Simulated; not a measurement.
Method: DFT PBE, scalar-relativistic, plane waves, PAW. All cells share a 420 eV cutoff and Γ-centred k meshes spaced about 0.3 Å⁻¹ or finer (0.25 for metals, 2π included). No spin polarisation.

These are static total energies at zero pressure.

Two forms of Hf7N were relaxed alike.

A.

```
Hf N
1.0
     4.22288    2.43808    2.61260
    -4.22288    2.43808    2.61260
     0.00000   -4.87616    2.61260
Hf N
7 1
Direct
  0.21925 0.34983 0.92648
  0.92648 0.21925 0.34983
  0.65017 0.07352 0.78075
  0.07352 0.78075 0.65017
  0.78075 0.65017 0.07352
  0.34983 0.92648 0.21925
  0.50000 0.50000 0.50000
  0.00000 0.00000 0.00000
```

B.

```
Hf N
1.0
     3.20901    0.00000    0.00000
    -1.60450    2.77908    0.00000
     0.00000    0.00000   35.81018
Hf N
14 2
Direct
  0.33333 0.66667 0.17940
  0.66667 0.33333 0.25000
  0.33333 0.66667 0.32060
  0.66667 0.33333 0.96364
  0.33333 0.66667 0.03636
  0.33333 0.66667 0.89150
  0.66667 0.33333 0.10850
  0.33333 0.66667 0.46364
  0.66667 0.33333 0.53636
  0.66667 0.33333 0.39150
  0.33333 0.66667 0.60850
  0.66667 0.33333 0.67940
  0.33333 0.66667 0.75000
  0.66667 0.33333 0.82060
  0.00000 0.00000 0.00000
  0.00000 0.00000 0.50000
```

Problem. Which would you expect to be lower, and how large is the difference?

Solution. B is lower, by 37 meV/atom. A has space group R-3 (No. 148), 20.2 Å³/atom and no gap on its mesh; B has space group P6_3/mmc (No. 194), 20.0 Å³/atom and no gap. In A, Hf on a site of symmetry 1 has 1 N at 2.24 Å and 12 Hf at 3.17–3.29 Å; Hf on a site of symmetry -3 has 12 Hf at 3.18–3.20 Å; around N lie 6 Hf at 2.24 Å. In B, around Hf on a site of symmetry 3m lie 12 Hf at 3.13–3.21 Å; Hf on a site of symmetry -6m2 is surrounded by 12 Hf at 3.13–3.21 Å; around N lie 6 Hf at 2.26 Å; 2 more sites not described. Both come from trial cells of a structure search.

These runs have no spin–orbit coupling, which can matter for Hf. A magnetic state wasn't ruled out in cells without spin, among them R-3. Cells relaxed within their symmetry can be saddle points.

Cost: of two of the runs behind this (PBE cell relaxation; inputs of 8 to 16 atoms), the shorter needed 4.2 min of wall time and the longer 13 min, on one thread of AMD EPYC 7R43 (Zen 3). Launch command: `dft run input.yaml --threads 1 --pin off --max-ram 2560MiB --backend cpu --events-out ev --progress --plain --runs-dir out`. The hosts were shared, so the times are rough. The program was a development build.
